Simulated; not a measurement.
Theory: DFT PBE, scalar-relativistic, plane waves, PAW. Settings: cutoff 420 eV, Γ-centred meshes spaced at most about 0.3 Å⁻¹, and about 0.25 Å⁻¹ or finer for metals (2π included), Gaussian smearing. No spin polarisation.

Temperature and zero-point effects are left out.

Question: Which of these relaxed structures of Ca5GeN2 is the lowest in energy?
A.

```
Ca Ge N
1.0
     2.45494   -7.33323    0.00000
     2.45494    7.33323    0.00000
     0.00000    0.00000    4.88293
Ca Ge N
5 1 2
Cartesian
  2.4549 2.4950 0.0000
  2.4549 -2.4950 0.0000
  2.4549 5.2931 2.4415
  2.4549 -5.2931 2.4415
  0.0000 0.0000 0.0000
  2.4549 0.0000 2.4415
  2.4549 4.9144 0.0000
  2.4549 -4.9144 0.0000
```

B.

```
Ca Ge N
1.0
    -3.51160    3.51160    6.62685
     3.51160   -3.51160    6.62685
     3.51160    3.51160   -6.62685
Ca Ge N
10 2 4
Direct
  0.27665 0.46305 0.50000
  0.03695 0.22335 0.50000
  0.72335 0.53695 0.50000
  0.96305 0.77665 0.50000
  0.77665 0.27665 0.81360
  0.53695 0.03695 0.81360
  0.00000 0.00000 0.00000
  0.22335 0.72335 0.18640
  0.46305 0.96305 0.18640
  0.50000 0.50000 0.00000
  0.75000 0.75000 0.00000
  0.25000 0.25000 0.00000
  0.33031 0.16970 0.50000
  0.66970 0.83030 0.50000
  0.83030 0.33031 0.16061
  0.16970 0.66970 0.83939
```

C.

```
Ca Ge N
1.0
    -2.39307    2.39307    7.82120
     2.39307   -2.39307    7.82120
     2.39307    2.39307   -7.82120
Ca Ge N
5 1 2
Direct
  0.50000 0.50000 0.00000
  0.85786 0.35786 0.50000
  0.35786 0.85786 0.50000
  0.14214 0.64214 0.50000
  0.64214 0.14214 0.50000
  0.00000 0.00000 0.00000
  0.65616 0.65616 0.00000
  0.34384 0.34384 0.00000
```

Answer: A. The next of these, B, lies 73 meV/atom higher. Forms: A Cmmm; B I4/mcm; C I4/mmm. Counting Ge or N atoms around Ca (for each partner element, those within 1.25 times its shortest distance or 1.15 times the sum of covalent radii, where it is the nearest in units of that sum or under 1.3; a plus sign parts groups by distance over the sum of covalent radii; a slash parts the counts of unlike sites): A has Ca 4/3+2/2+4; B has Ca 5/6; C has Ca 2+2/2+4. All come from invented guesses.

Cells relaxed within their symmetry can be saddle points. Some structure types and database cells were kept out of the candidates from the start, so a known form may be missing.
